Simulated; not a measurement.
Theory: DFT PBE, scalar-relativistic, plane waves, PAW. All cells share a 420 eV cutoff and Γ-centred k meshes spaced at most about 0.3 Å⁻¹ (about 0.25 or finer for metals, 2π included). No spin polarisation.

Temperature and zero-point effects are left out.

Problem. Order these relaxed structures of Cs₂Rb by energy, lowest first, with the energy over the lowest of them.
A.

```
Cs Rb
1.0
     0.00000    6.96244    6.96244
     6.96244    0.00000    6.96244
     6.96244    6.96244    0.00000
Cs Rb
4 2
Direct
  0.62500 0.62500 0.62500
  0.12500 0.62500 0.62500
  0.62500 0.62500 0.12500
  0.62500 0.12500 0.62500
  0.00000 0.00000 0.00000
  0.25000 0.25000 0.25000
```

B.

```
Cs Rb
1.0
     5.33585    0.00000    0.00000
    -2.66793    4.62099    0.00000
     0.00000    0.00000   25.94227
Cs Rb
4 2
Direct
  0.33333 0.66667 0.73918
  0.33333 0.66667 0.08688
  0.66667 0.33333 0.91312
  0.66667 0.33333 0.26082
  0.33333 0.66667 0.42399
  0.66667 0.33333 0.57601
```

Solution. B (0 meV/atom), A (44 meV/atom). Forms: B P-3m1; A cubic Laves (C15) type, Fd-3m. Counting all near atoms (those within 1.25 times the shortest distance at each site; a plus sign parts nearer from farther groups): B has Cs 12, Rb 12; A has Cs 6+6, Rb 16. Both come from invented guesses. Shaken at random and relaxed again, B came back.

Cells without such a test can be saddle points. Some types were kept out of the candidates beforehand, so the set may lack a known form.
